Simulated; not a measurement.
Stackings of close-packed layers of AgBr (capitals for Ag, lower case for the other element), each relaxed to a stress under 0.05 GPa; energies count from the stacking AcBaCb (Fm-3m).

Theory: DFT PBE, scalar-relativistic, plane waves, PAW.

Cutoff 420 eV, Gaussian smearing of 0.02 eV, energies at zero smearing, symmetry of each start kept, no spin polarisation.

```
   start atoms k mesh excess energy (meV/atom) spacing of like layers (Å) a (Å) gap on the mesh (eV)
    AbAc      4  12×12×6                      -1.1                       3.180  4.268                  0.61
    AcBc      4  12×12×6                      54.6                       3.716  3.943                  0.59
AcBcAbCb      8  12×12×3                      29.7                       3.583  4.017                  0.59
```

An odd mesh misses points on the zone edge, so a gap read on it can be too wide.

Cost: 3 runs of about 11 core-minutes in all, on AMD EPYC 7571 (shared hosts).